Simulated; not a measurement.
# ZnCd3Se2S2 under compression: one row to predict

The structure comes from a proposed guess, relaxed at this level; another structure or a mixture of phases may lie lower.

All numbers below come from DFT PBE, scalar-relativistic, plane waves, PAW. Settings of the last relaxation (16-atom cell): 420 eV, 4×4×4 k points, Gaussian smearing of 0.02 eV, no spin polarisation.

```
Zn Cd Se S
1.0
     8.42274    0.00000    0.00000
     0.00000    7.27208    0.00000
     0.00000    0.00000    6.84247
Zn Cd Se S
2 6 4 4
Direct
  0.50000 0.15823 0.50843
  0.00000 0.84177 0.00843
  0.25117 0.67762 0.49158
  0.74883 0.67762 0.49158
  0.00000 0.15301 0.50590
  0.50000 0.84699 0.00590
  0.24883 0.32238 0.99158
  0.75117 0.32238 0.99158
  0.73753 0.32405 0.38301
  0.26247 0.32405 0.38301
  0.23753 0.67595 0.88301
  0.76247 0.67595 0.88301
  0.00000 0.83070 0.35362
  0.50000 0.85583 0.38285
  0.50000 0.16930 0.85362
  0.00000 0.14417 0.88285
```

The cell was set to several volumes, with shape and atoms relaxed at each where symmetry leaves them free. Pressure is positive in compression, and energies count from the lowest row.

```csv
row,V (Å³/atom),P (GPa),ΔE (meV/atom),gap on mesh (eV)
1,23.051,8.87,77.3,1.27
2,23.837,?,?,?
3,24.623,3.70,17.1,1.10
4,25.408,1.69,4.0,1.01
5,26.194,0.00,0.0,0.93
6,26.980,-1.43,3.6,0.85
7,27.766,-2.64,13.7,0.78
8,28.814,-3.96,35.4,0.68
```

**Question.** Find B = −V·ΔP/ΔV from rows 4 and 6 and from rows 1 and 3, and from the two its slope B′ and its value B0 at zero pressure.

**Answer.** Rows 4 and 6 give −(25.408 + 26.980)/2 × (-1.43 − (1.69))/(26.980 − 25.408) = 52.0 GPa at a mean pressure of 0.13 GPa. Rows 1 and 3 give −(23.051 + 24.623)/2 × (3.70 − (8.87))/(24.623 − 23.051) = 78.4 GPa at a mean pressure of 6.29 GPa. So B′ = (78.4 − 52.0)/(6.29 − (0.13)) = 4.29 and B0 = 52.0 − 4.29 × (0.13) = 51.4 GPa. A third-order Birch–Murnaghan fit to all the energies gives B0 = 51.8 GPa and B′ = 4.6.

**Question.** Estimate the pressure and energy of row 2.

**Answer.** From row 5, V0 = 26.194 × (1 + (0.00)/51.4) = 26.194 Å³/atom. Murnaghan's form P = (B0/B′)·[(V0/V)^B′ − 1] gives (51.4/4.29) × [(26.194/23.837)^4.29 − 1] = 5.97 GPa; the computed pressure is 6.07 GPa, so the estimate is off by -0.10 GPa. The work of compression from row 3, with the mean of the two pressures, gives ΔE = 17.1 + (5.97 + 3.70)/2 × (24.623 − 23.837)/160.2 × 1000 = 40.8 meV/atom (1 eV/Å³ = 160.2 GPa); the computed value is 40.9 meV/atom.

**Question.** Fit the gap against pressure through the other rows and estimate it at the computed pressure of row 2.

**Answer.** Over the 7 rows the mean pressure is 0.8900 GPa and the mean gap is 0.946 eV. The sums of products of deviations are S_xx = 114.4 and S_xy = 5.182, so the slope is 5.182/114.4 = 0.0453 (r = 0.99, rms misfit 0.03 eV). At 6.07 GPa the line gives 0.946 + (0.0453) × (6.07 − 0.8900) = 1.18 eV. The computed value is 1.18 eV, so the line is off by 0.00 eV, less than the largest miss among the fitted rows (0.05 eV).

Kohn–Sham gaps at this level usually fall short of measured ones. All volumes keep the k mesh of the relaxed cell. A later test with randomly moved atoms came back to the same energy, though modes that don't fit the test's cell weren't probed.

Wall times with 16 atoms in the input, where recorded: PBE cell relaxation (2 runs), 70 s to 6.1 min each; PBE fixed-volume relaxation (7 runs), 3.4 to 4.3 min each. They ran on one thread of Intel Xeon 6975P-C (Granite Rapids). Launch command: `dft run input.yaml --threads 1 --pin off --max-ram 2560MiB --backend cpu --events-out ev --progress --plain --runs-dir out`. The times give a sense of scale, and aren't a controlled comparison. The hosts were shared, so the times are rough. The program was a development build.
